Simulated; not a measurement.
# Structure relaxation of Pt₃Br

The calculation used an electronic-structure code, DFT PBE, scalar-relativistic, plane waves, PAW. Cutoff 420 eV, Γ-centred k mesh, Gaussian smearing, no spin polarisation in the final step.

A relaxed cell is given with its space group left out.

```
CELL_PARAMETERS angstrom
0.00000 3.24328 3.24328
3.24328 0.00000 3.24328
3.24328 3.24328 0.00000
ATOMIC_POSITIONS crystal
Pt 0.50000 0.50000 0.50000
Pt 0.25000 0.25000 0.25000
Pt 0.75000 0.75000 0.75000
Br 0.00000 0.00000 0.00000
```

Energies over the elements count from the elements' standard structures at the same level, with no empirical corrections.

Task: What space group does it have?

Result: Fm-3m (No. 225). Conventional cell: a = 6.487 Å. Around Pt on Wyckoff site b (1 atom of the primitive cell) lie 8 Pt at 2.81 Å and 6 Br at 3.24 Å; around Pt on Wyckoff site c (2 atoms of the primitive cell) lie 4 Br at 2.81 Å, 4 Pt at 2.81 Å and 6 Pt at 3.24 Å; Br has 8 Pt at 2.81 Å and 6 Pt at 3.24 Å.

Task: What is its formation energy per atom?

Result: 0.65 eV/atom.

Task: Is it a metal?

Result: Yes, bands cross the Fermi level on the 12×12×12 mesh.

The final run used a 12×12×12 mesh on its 4-atom cell and 0.10 eV smearing. The k mesh leaves about 4 meV/atom of noise in metals. Spin–orbit coupling is left out. The cell came from a trial start, so Pt₃Br may not exist in this structure.

Cost: 3 runs of about 0.56 core-minutes in all, on Arm Neoverse V2 (shared hosts).